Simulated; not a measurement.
**GdMg3 in the AuCu3-type structure**

Method: PBE, scalar-relativistic; collinear spin; PAW, 420 eV, 8×8×4 k-mesh, Gaussian smearing of 0.05 eV; PAW files: the program's generated set soft_2.

```
CELL_PARAMETERS angstrom
4.69274 0.00000 4.69274
0.00000 4.69274 4.69274
0.00000 0.00000 9.38548
ATOMIC_POSITIONS crystal
Gd 0.00000 0.00000 0.00000
Mg 0.00000 0.50000 0.00000
Mg 0.50000 0.50000 0.50000
Mg 0.50000 0.00000 0.00000
Gd 0.00000 0.00000 0.50000
Mg 0.00000 0.50000 0.50000
Mg 0.50000 0.50000 0.00000
Mg 0.50000 0.00000 0.50000
```

This is a trial structure; measured cells of the compound in the Crystallography Open Database are in space group Fm-3m.

Magnetic state: antiferromagnetic, site spin moments Gd 7.47, -7.47 μB.

Path: Γ–X–M–Γ–R–X | R–M, with Γ = (0.000, 0.000, 0.000), X = (0.000, 0.500, 0.000), M = (0.500, 0.500, 0.000), R = (1.000, 1.000, 1.000) in reciprocal vectors of the calculation's cell.

The run's cell is 2 times the crystal's primitive cell, to hold the magnetic order, so the bands are folded: in its zone Γ = R, which the primitive cell's zone keeps apart.

Task: Is it a metal or an insulator, and if it has a gap, where are the band edges on this path?

Result: A metal: bands cross the Fermi level.

Bands as a text map, energy in eV from the Fermi level (dashes), each leg drawn with the same width, + spin up, o spin down, # both:
```
  5.57 |#### #####  ##### ############## ######## ###
  5.14 |  # ##  ###### #####          #####     ###  
  4.71 |    # ######### ##              ## #   # # ##
  4.29 |   ###    ##    ###    #  #    ###      ###  
  3.86 |  ### #  ####   ####    ##    ####    #####  
  3.43 |#############################################
  3.00 | #   ################  ####  #######  #   ###
  2.57 |# ########  #### # ############ # #### ######
  2.14 |####  ### ## ## #######    ####### ###### ###
  1.71 |##   #   #  #  # ### #  ##  # ### # ##   ##  
  1.29 |#  ### ############ ####  #### ######   ## ##
  0.86 |#######  ####  #################### #######  
  0.43 |#############################################
  0.00 |--################-##--####--##-####--#######
 -0.43 |######   ####   ########  ########  #######  
 -0.86 |###       ##     #  ### ## ###  #   ####     
 -1.29 |# ###    ####  #  ## # #### # ##  # ##  #    
 -1.71 |   # ## ##  ##   #### ###### ####      # ##  
 -2.14 |#########    ##### ###      ### #############
 -2.57 |  ###   #    # ## #   #    #   # ##    # #   
 -3.00 |    #### #### #  # #          # #  #    #####
 -3.43 |      # ##  ## ####    #  #    ####       #  
 -3.86 |       ##########       ##       ###       ##
 -4.29 |      #                                    # 
 -4.71 |#############################################
 -5.14 |    #             #            #        ##   
 -5.57 |  ##               ## ##  ## ##       ##     
 -6.00 |##                   #      #       ##       
        Γ      X      M      Γ      R      XR       M
```

Run time: 2.2 min on 2 threads of Arm Neoverse V2, with other jobs on the host, peak memory 1.8 GiB.

Without a U the 4f levels of Gd lie too near the Fermi level, so their share of the states there, and what hangs on it, is overstated. No spin–orbit coupling, a notable omission for heavy elements. The run wasn't fully tested for a lower electronic state. Site moments are of spin, integrated over atomic spheres.
